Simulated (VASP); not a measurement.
# Si2HC2 in VASP: further runs

Runs on Si2HC2. Level: PBE. Tasks: single point.

Everything below comes from runs of VASP 6.6.1. Logs are shortened: lines on timing, memory, paths and dates and some standing lists are left out, and cuts for length are marked.

**1. Starting point**

The cell holds a slab with vacuum, 10 atoms: a = 3.080 Å, b = 3.080 Å, c = 23.790 Å, α = 90.00°, β = 90.00°, γ = 120.00°.

**2. Single point, PBE**

INCAR

```
SYSTEM = Si2HC2
PREC = Accurate
ENCUT = 450
EDIFF = 1E-7
ISMEAR = 0
SIGMA = 0.05
LREAL = .FALSE.
LASPH = .TRUE.
NELM = 60
ALGO = Fast
ISIF = 2
LWAVE = .FALSE.
LCHARG = .FALSE.
GGA = PE
```

KPOINTS

```
regular mesh
0
G
  8 8 1
  0 0 0
```

POSCAR

```
Si2HC2
1.0
    3.0800000000      0.0000000000      0.0000000000
   -1.5400000000      2.6673580000      0.0000000000
    0.0000000000      0.0000000000     23.7900000000
C Si H
4 4 2
Direct
    0.0000000000      1.0000000000      0.3199290000
    0.3333330000      0.6666670000      0.4246750000
    0.6666670000      0.3333330000      0.5314490000
    0.3333330000      0.6666670000      0.6377620000
    0.3333330000      0.6666670000      0.3450340000
    0.6666670000      0.3333330000      0.4515300000
    0.3333330000      0.6666670000      0.5580230000
    0.0000000000      1.0000000000      0.6639060000
    0.0000000000      1.0000000000      0.7240695872
    0.0000000000      1.0000000000      0.2734260000
```

Potentials or basis: VASP PAW PBE potentials, release 64 (C, Si, H).

On the command line:

```sh
$ cat potpaw_PBE.64/C/POTCAR potpaw_PBE.64/Si/POTCAR potpaw_PBE.64/H/POTCAR > POTCAR
$ mpirun -np 1 vasp_std > vasp.out
```

OUTCAR:

```text
SYSTEM = Si2HC2
   PREC = Accurate
   ENCUT = 450
   EDIFF = 1E-7
   ISMEAR = 0
   LREAL = .FALSE.
   LASPH = .TRUE.
   NELM = 60
   ISIF = 2
   GGA = PE

 ion  position               nearest neighbor table
   1  0.000  0.000  0.320-  10 1.11   5 1.88   5 1.88   5 1.88
   2  0.333  0.667  0.425-   6 1.89   6 1.89   6 1.89   5 1.89
   3  0.667  0.333  0.531-   7 1.89   7 1.89   7 1.89   6 1.90
   4  0.333  0.667  0.638-   8 1.88   8 1.88   8 1.88   7 1.90
   5  0.333  0.667  0.345-   1 1.88   1 1.88   1 1.88   2 1.89   6 3.10   6 3.10   6 3.10
   6  0.667  0.333  0.452-   2 1.89   2 1.89   2 1.89   3 1.90   7 3.10   7 3.10   7 3.10   5 3.10
                             5 3.10   5 3.10
   7  0.333  0.667  0.558-   3 1.89   3 1.89   3 1.89   4 1.90   8 3.08   8 3.08   8 3.08   6 3.10
                             6 3.10   6 3.10
   8  0.000  0.000  0.664-   9 1.43   4 1.88   4 1.88   4 1.88   7 3.08   7 3.08   7 3.08
   9  0.000  0.000  0.724-   8 1.43
  10  0.000  0.000  0.273-   1 1.11

  LATTYP: Found a hexagonal cell.
 ALAT       =     3.0800000000
 C/A-ratio  =     7.7240259740

  Lattice vectors:

 A1 = (   3.0800000000,   0.0000000000,   0.0000000000)
 A2 = (  -1.5400000000,   2.6673580000,   0.0000000000)
 A3 = (   0.0000000000,   0.0000000000,  23.7900000000)

Analysis of symmetry for initial positions (statically):
=====================================================================
 Subroutine PRICEL returns:
 Original cell was already a primitive cell.

 Routine SETGRP: Setting up the symmetry group for a
 hexagonal supercell.

 Subroutine GETGRP returns: Found  6 space group operations
 (whereof  6 operations were pure point group operations)
 out of a pool of 24 trial point group operations.

The static configuration has the point symmetry C_3v.

Analysis of symmetry for dynamics (positions and initial velocities):
=====================================================================
 Subroutine PRICEL returns:
 Original cell was already a primitive cell.

 Routine SETGRP: Setting up the symmetry group for a
 hexagonal supercell.

 Subroutine GETGRP returns: Found  6 space group operations
 (whereof  6 operations were pure point group operations)
 out of a pool of 24 trial point group operations.

The dynamic configuration has the point symmetry C_3v.

 Subroutine INISYM returns: Found  6 space group operations
 (whereof  6 operations are pure point group operations),
 and found     1 'primitive' translations

[... 106 lines left out ...]
   NELECT =      34.0000    total number of electrons
   NUPDOWN=      -1.0000    fix difference up-down
   EMIN   =  10.00;   EMAX   =-10.00  energy-range for DOS
   EFERMI =   0.00;   METHOD = LEGACY
   ISMEAR =     0;   SIGMA  =   0.05  broadening in eV -4-tet -1-fermi 0-gaus
   EFERMI_NEDOS =   21; number of points for ismear=-14 and -15
   IALGO  =     68    algorithm
   IMIX   =      4    mixing-type and parameters
     AMIX     =   0.40;   BMIX     =  1.00
     AMIX_MAG =   1.60;   BMIX_MAG =  1.00
  volume/ion in A,a.u.               =      19.54       131.89
  Fermi-wavevector in a.u.,A,eV,Ry     =   0.913887  1.726995 11.363433  0.835189
  Thomas-Fermi vector in A             =   2.038450
   LORBIT       =      0    0 simple, 1 ext, 2 COOP (PROOUT), +10 PAW based schemes
   GGA     = PE    functional components
   LHFCALC =     F    Hartree Fock is set to
   AEXX    =    0.0000 exact exchange contribution
   IVDW    =     0    specifies the selected vdW correction
   LEPSILON=     F    determine dielectric tensor
   LRPA    =     F    only Hartree local field effects (RPA)
 non-spin polarized calculation
 RMM-DIIS sequential band-by-band and
 Gauss-broadening in eV      SIGMA  =   0.05
  energy-cutoff  :      450.00
  volume of cell :      195.45
 maximum number of plane-waves:      4283
 NGX is ok and might be reduce to    24
   NGX = 11   NGY = 11   NGZ = 83

 number of electron      34.0000003 magnetization

 Free energy of the ion-electron system (eV)
  ---------------------------------------------------
  ext. energy  EPLUGINS =         0.00000000
  ---------------------------------------------------
  free energy    TOTEN  =       -67.05464137 eV

  energy without entropy =      -67.05464137  energy(sigma->0) =      -67.05464137

 E-fermi :   1.0600     XC(G=0):  -5.7957

 val. band max:        0.7769615714   @ k =   0.0000   0.0000   0.0000
 cond. band min:       3.2869576931   @ k =   0.5000   0.0000   0.0000
 fundamental gap:      2.5099961217
 Fermi energy:         1.0600361527

 k-point     1 :       0.0000    0.0000    0.0000
  band No.  band energies     occupation
      1     -14.3779      2.00000
      2     -13.7640      2.00000
      3     -12.8156      2.00000
      4     -11.6983      2.00000
      5      -7.4502      2.00000
      6      -6.1798      2.00000
[... 249 lines left out ...]
     22       7.0017      0.00000
     23       7.7001      0.00000

------------------------ aborting loop because EDIFF is reached ----------------------------------------

  FORCE on cell =-STRESS in cart. coord.  units (eV):
  Direction    XX          YY          ZZ          XY          YZ          ZX
  --------------------------------------------------------------------------------------
  -------------------------------------------------------------------------------------
  Total        2.0535427      2.0535423      1.8018637     -0.0000000      0.0000000      0.0000000
  in kB       16.8340204     16.8340173     14.7708693     -0.0000000      0.0000000      0.0000000
  external PRESSURE =      16.1463023 kB  Pullay stress =       0.0000000 kB

 VOLUME and BASIS-vectors are now :
 -----------------------------------------------------------------------------
  energy-cutoff  :      450.00
  volume of cell :      195.45
      direct lattice vectors                 reciprocal lattice vectors
     3.080000000  0.000000000  0.000000000     0.324675325  0.187451403  0.000000000
    -1.540000000  2.667358000  0.000000000     0.000000000  0.374902806  0.000000000
     0.000000000  0.000000000 23.790000000     0.000000000  0.000000000  0.042034468

 POSITION                                       TOTAL-FORCE (eV/Angst)
 -----------------------------------------------------------------------------------
      0.00000      0.00000      7.61111        -0.000000     -0.000000     -0.005982
     -0.00000      1.77824     10.10302        -0.000000      0.000000     -0.005435
      1.54000      0.88912     12.64317        -0.000000     -0.000000     -0.000582
     -0.00000      1.77824     15.17236         0.000000     -0.000000     -0.024399
     -0.00000      1.77824      8.20836        -0.000000     -0.000000      0.002428
      1.54000      0.88912     10.74190         0.000000     -0.000000      0.008363
     -0.00000      1.77824     13.27537        -0.000000      0.000000      0.013467
      0.00000      0.00000     15.79432         0.000000      0.000000     -1.301764
      0.00000      0.00000     17.22562        -0.000000     -0.000000      1.323902
      0.00000      0.00000      6.50480        -0.000000     -0.000000     -0.009999
 -----------------------------------------------------------------------------------
    total drift:                                0.000482     -0.000279     -0.000159

  FREE ENERGIE OF THE ION-ELECTRON SYSTEM (eV)
  ---------------------------------------------------
  free  energy   TOTEN  =       -67.0546413713 eV

  energy  without entropy=      -67.0546413713  energy(sigma->0) =      -67.05464137
```

OSZICAR:

```text
N       E                     dE             d eps       ncg     rms          rms(c)
DAV:   1     0.186305047535E+03    0.18631E+03   -0.13039E+04   460   0.108E+03
DAV:   2    -0.521128676542E+02   -0.23842E+03   -0.22834E+03   661   0.235E+02
DAV:   3    -0.744452208930E+02   -0.22332E+02   -0.22202E+02   531   0.758E+01
[... 19 lines left out ...]
RMM:  23    -0.670546400268E+02   -0.24626E-05   -0.10556E-06   562   0.428E-03    0.277E-04
RMM:  24    -0.670546407751E+02   -0.74827E-06   -0.14562E-07   409   0.175E-03    0.190E-04
RMM:  25    -0.670546411406E+02   -0.36550E-06   -0.40717E-08   382   0.927E-04    0.194E-04
RMM:  26    -0.670546412929E+02   -0.15228E-06   -0.26041E-08   340   0.683E-04    0.150E-04
RMM:  27    -0.670546413713E+02   -0.78373E-07   -0.74140E-09   232   0.384E-04
   1 F= -.67054641E+02 E0= -.67054641E+02  d E =-.105685E-16
```

stdout:

```text
POSCAR found type information on POSCAR C SiH
 POSCAR found :  3 types and      10 ions
 scaLAPACK will be used
 LDA part: xc-table for (Slater+PW92), standard interpolation
 POSCAR, INCAR and KPOINTS ok, starting setup
 FFT: planning ... GRIDC
 FFT: planning ... GRID_SOFT
 FFT: planning ... GRID
 WAVECAR not read
 entering main loop
```

Wall time 51 s (1 thread of Intel Xeon Platinum 8488C (Sapphire Rapids), shared host); peak memory 0.3 GiB.

Results:

| Property | Result |
| --- | --- |
| Free energy | -67.0546 eV |
| Largest force | 1.324 eV/Å |
| Band gap on the k mesh | 2.51 eV, indirect (least direct gap 3.53 eV) |

Forces in eV/Å, atoms in the order of the input:
```
C    0.000  0.000 -0.006
C    0.000  0.000 -0.005
C    0.000  0.000 -0.001
C    0.000  0.000 -0.024
Si   0.000  0.000  0.002
Si   0.000  0.000  0.008
Si   0.000  0.000  0.013
Si   0.000  0.000 -1.302
H    0.000  0.000  1.324
H    0.000  0.000 -0.010
```

Levels at points of the mesh, in eV from the valence-band top:
| k point | band 15 | band 16 | band 17 | band 18 | band 19 | band 20 |
| --- | --- | --- | --- | --- | --- | --- |
| (0.00, 0.00, 0.00) | -0.31 | 0.00 | 0.00 | 3.53 | 5.27 | 5.66 |
| (0.50, 0.00, 0.00) | -1.88 | -1.82 | -1.25 | 2.51 | 2.64 | 4.30 |

Caveat: the cutoff is under 1.25 times the usual one of these potentials, so pressure, stress and relaxed cells hold a basis-set (Pulay) error.

**3. Single point, PBE**

INCAR

```
SYSTEM = Si2HC2
ALGO = Normal ; EDIFF = 1E-7
ENCUT = 450 ; GGA = PE
ISIF = 2 ; ISMEAR = 0
LASPH = .True. ; LCHARG = .False.
LREAL = .False. ; LWAVE = .False.
NELM = 60 ; PREC = Accurate
SIGMA = 0.05
```

KPOINTS

```
k-points
0
Gamma
  8 8 1
  0 0 0
```

POSCAR: that of step 2 with these lines changed.

```diff
@@ -16,3 +16,3 @@
     0.0000000000      1.0000000000      0.6639060000
-    0.0000000000      1.0000000000      0.7240695872
+    0.0000000000      1.0000000000      0.7270120000
     0.0000000000      1.0000000000      0.2734260000
```

Potentials or basis: VASP PAW PBE potentials, release 64 (C, Si, H).

On the command line:

```sh
$ cat potpaw_PBE.64/C/POTCAR potpaw_PBE.64/Si/POTCAR potpaw_PBE.64/H/POTCAR > POTCAR
$ mpirun -np 1 vasp_std > vasp.out
```

OUTCAR:

```text
SYSTEM = Si2HC2
   EDIFF = 1E-7
   ENCUT = 450
   GGA = PE
   ISIF = 2
   ISMEAR = 0
   LASPH = .True.
   LREAL = .False.
   NELM = 60
   PREC = Accurate

 ion  position               nearest neighbor table
   1  0.000  0.000  0.320-  10 1.11   5 1.88   5 1.88   5 1.88
   2  0.333  0.667  0.425-   6 1.89   6 1.89   6 1.89   5 1.89
   3  0.667  0.333  0.531-   7 1.89   7 1.89   7 1.89   6 1.90
   4  0.333  0.667  0.638-   8 1.88   8 1.88   8 1.88   7 1.90
   5  0.333  0.667  0.345-   1 1.88   1 1.88   1 1.88   2 1.89   6 3.10   6 3.10   6 3.10
   6  0.667  0.333  0.452-   2 1.89   2 1.89   2 1.89   3 1.90   7 3.10   7 3.10   7 3.10   5 3.10
                             5 3.10   5 3.10
   7  0.333  0.667  0.558-   3 1.89   3 1.89   3 1.89   4 1.90   8 3.08   8 3.08   8 3.08   6 3.10
                             6 3.10   6 3.10
   8  0.000  0.000  0.664-   9 1.50   4 1.88   4 1.88   4 1.88   7 3.08   7 3.08   7 3.08
   9  0.000  0.000  0.727-   8 1.50
  10  0.000  0.000  0.273-   1 1.11

  LATTYP: Found a hexagonal cell.
 ALAT       =     3.0800000000
 C/A-ratio  =     7.7240259740

  Lattice vectors:

 A1 = (   3.0800000000,   0.0000000000,   0.0000000000)
[... 191 lines left out ...]
      3     -12.8561      2.00000
      4     -11.7400      2.00000
      5      -7.4630      2.00000
      6      -6.1491      2.00000
[... 249 lines left out ...]
     22       6.9015      0.00000
     23       7.6698      0.00000

------------------------ aborting loop because EDIFF is reached ----------------------------------------

  FORCE on cell =-STRESS in cart. coord.  units (eV):
  Direction    XX          YY          ZZ          XY          YZ          ZX
  --------------------------------------------------------------------------------------
  -------------------------------------------------------------------------------------
  Total        2.0184655      2.0184651     -0.1080593      0.0000000      0.0000000      0.0000000
  in kB       16.5464732     16.5464702     -0.8858220      0.0000000      0.0000000      0.0000000
  external PRESSURE =      10.7357071 kB  Pullay stress =       0.0000000 kB

 VOLUME and BASIS-vectors are now :
 -----------------------------------------------------------------------------
  energy-cutoff  :      450.00
  volume of cell :      195.45
      direct lattice vectors                 reciprocal lattice vectors
     3.080000000  0.000000000  0.000000000     0.324675325  0.187451403  0.000000000
    -1.540000000  2.667358000  0.000000000     0.000000000  0.374902806  0.000000000
     0.000000000  0.000000000 23.790000000     0.000000000  0.000000000  0.042034468

 POSITION                                       TOTAL-FORCE (eV/Angst)
 -----------------------------------------------------------------------------------
      0.00000      0.00000      7.61111         0.000000      0.000000     -0.003234
     -0.00000      1.77824     10.10302        -0.000000     -0.000000     -0.000061
      1.54000      0.88912     12.64317        -0.000000      0.000000      0.004321
     -0.00000      1.77824     15.17236         0.000000      0.000000      0.009037
     -0.00000      1.77824      8.20836         0.000000      0.000000     -0.003597
      1.54000      0.88912     10.74190        -0.000000     -0.000000      0.003096
     -0.00000      1.77824     13.27537         0.000000     -0.000000      0.003332
      0.00000      0.00000     15.79432         0.000000     -0.000000      0.004706
      0.00000      0.00000     17.29562         0.000000     -0.000000     -0.008402
      0.00000      0.00000      6.50480         0.000000     -0.000000     -0.009197
 -----------------------------------------------------------------------------------
    total drift:                                0.000482     -0.000279     -0.000176

  FREE ENERGIE OF THE ION-ELECTRON SYSTEM (eV)
  ---------------------------------------------------
  free  energy   TOTEN  =       -67.0982876425 eV

  energy  without entropy=      -67.0982876425  energy(sigma->0) =      -67.09828764
```

stdout:

```text
POSCAR found type information on POSCAR C SiH
 POSCAR found :  3 types and      10 ions
 scaLAPACK will be used
 LDA part: xc-table for (Slater+PW92), standard interpolation
 POSCAR, INCAR and KPOINTS ok, starting setup
 FFT: planning ... GRIDC
 FFT: planning ... GRID_SOFT
 FFT: planning ... GRID
 WAVECAR not read
 entering main loop
```

Wall time 50 s (1 thread of Intel Xeon Platinum 8488C (Sapphire Rapids), shared host); peak memory 0.31 GiB.

What came out:

| Item | Value |
| --- | --- |
| Free energy | -67.0983 eV |
| Largest force | 0.009 eV/Å |
| Band gap on the k mesh | 2.52 eV, indirect (least direct gap 3.56 eV) |

Forces in eV/Å, atoms in the order of the input:
```
C    0.000  0.000 -0.003
C    0.000  0.000  0.000
C    0.000  0.000  0.004
C    0.000  0.000  0.009
Si   0.000  0.000 -0.004
Si   0.000  0.000  0.003
Si   0.000  0.000  0.003
Si   0.000  0.000  0.005
H    0.000  0.000 -0.008
H    0.000  0.000 -0.009
```

Caveat: the cutoff is under 1.25 times the usual one of these potentials, so pressure, stress and relaxed cells hold a basis-set (Pulay) error.

**4. Single point, PBE**

INCAR

```
ALGO = Fast
EDIFF = 1E-7
ENCUT = 450
GGA = PE
ISIF = 2
ISMEAR = 0
LASPH = T
LCHARG = T
LELF = T
LREAL = F
LVACPOTAV = T
LVHAR = T
LWAVE = F
NELM = 100
PREC = Accurate
SIGMA = 0.05
```

KPOINTS

```
k-points
0
Gamma
  8 8 1
```

POSCAR: that of step 3 with these lines changed.

```diff
@@ -16,3 +16,3 @@
     0.0000000000      1.0000000000      0.6639060000
-    0.0000000000      1.0000000000      0.7270120000
+    0.0000000000      1.0000000000      0.7404630298
     0.0000000000      1.0000000000      0.2734260000
```

On the command line:

```sh
$ cat potpaw_PBE.64/C/POTCAR potpaw_PBE.64/Si/POTCAR potpaw_PBE.64/H/POTCAR > POTCAR
$ mpirun -np 1 vasp_std > vasp.out
```

Wall time 52 s (1 thread of Intel Xeon Platinum 8488C (Sapphire Rapids), shared host); peak memory 0.29 GiB.

The run converged. Its results:

```
Free energy            : -66.5567 eV
Largest force          : 2.701 eV/Å
Band gap on the k mesh : 2.54 eV, indirect (least direct gap 3.69 eV)
```

Forces on the atoms (eV/Å):
```
C    0.000  0.000  0.009
C    0.000  0.000  0.024
C    0.000  0.000  0.028
C    0.000  0.000  0.156
Si   0.000  0.000 -0.031
Si   0.000  0.000 -0.021
Si   0.000  0.000 -0.043
Si   0.000  0.000  2.584
H    0.000  0.000 -2.701
H    0.000  0.000 -0.006
```

Levels at points of the mesh, in eV from the valence-band top:
```csv
k point,band 15,band 16,band 17,band 18,band 19,band 20
"(0.00, 0.00, 0.00)",-0.31,0.00,0.00,3.69,4.79,5.28
"(0.50, 0.00, 0.00)",-1.82,-1.26,-1.25,2.54,2.65,4.33
```

Caveat: the cutoff is under 1.25 times the usual one of these potentials, so pressure, stress and relaxed cells hold a basis-set (Pulay) error.

**5. Single point, PBE**

INCAR

```
SYSTEM = Si2HC2
ALGO     = Fast           ! electronic algorithm
EDIFF    = 1E-7           ! SCF threshold, eV
ENCUT    = 450            ! plane-wave cutoff, eV
GGA      = PE             ! functional
ISIF     = 2              ! what is computed and relaxed
ISMEAR   = 0              ! smearing method
LASPH    = .True.         ! aspherical terms in the spheres
LCHARG   = .False.        ! write CHGCAR
LREAL    = .False.        ! projectors in reciprocal space
LWAVE    = .False.        ! write WAVECAR
NELM     = 60             ! most SCF steps
PREC     = Accurate       ! precision mode
SIGMA    = 0.05           ! smearing width, eV
```

KPOINTS

```
k-points
0
Gamma
  8 8 1
  0 0 0
```

POSCAR: that of step 4 with these lines changed.

```diff
@@ -16,3 +16,3 @@
     0.0000000000      1.0000000000      0.6639060000
-    0.0000000000      1.0000000000      0.7404630298
+    0.0000000000      1.0000000000      0.7211271744
     0.0000000000      1.0000000000      0.2734260000
```

On the command line:

```sh
$ cat potpaw_PBE.64/C/POTCAR potpaw_PBE.64/Si/POTCAR potpaw_PBE.64/H/POTCAR > POTCAR
$ mpirun -np 1 vasp_std > vasp.out
```

Run time: 48 s. Hardware: 1 thread of Intel Xeon Platinum 8488C (Sapphire Rapids), shared host; peak memory 0.29 GiB.

The run converged. Its results:

```
Free energy            : -66.9020 eV
Largest force          : 3.126 eV/Å
Band gap on the k mesh : 2.50 eV, indirect (least direct gap 3.50 eV)
```

Forces on the atoms (eV/Å):
```
C    0.000  0.000 -0.009
C    0.000  0.000 -0.011
C    0.000  0.000 -0.005
C    0.000  0.000 -0.058
Si   0.000  0.000  0.008
Si   0.000  0.000  0.013
Si   0.000  0.000  0.023
Si   0.000  0.000 -3.078
H    0.000  0.000  3.126
H    0.000  0.000 -0.011
```

Levels at points of the mesh, in eV from the valence-band top:
| k point | band 13 | band 14 | band 15 | band 16 | band 17 | band 18 | band 19 | band 20 | band 21 | band 22 |
| --- | --- | --- | --- | --- | --- | --- | --- | --- | --- | --- |
| (0.00, 0.00, 0.00) | -0.62 | -0.31 | -0.31 | 0.00 | 0.00 | 3.50 | 5.27 | 5.66 | 6.13 | 6.91 |
| (0.50, 0.00, 0.00) | -2.49 | -2.46 | -1.92 | -1.82 | -1.25 | 2.50 | 2.64 | 4.29 | 4.95 | 5.32 |

Caveat: the cutoff is under 1.25 times the usual one of these potentials, so pressure, stress and relaxed cells hold a basis-set (Pulay) error. As with any semilocal functional, this PBE gap is likely too small.
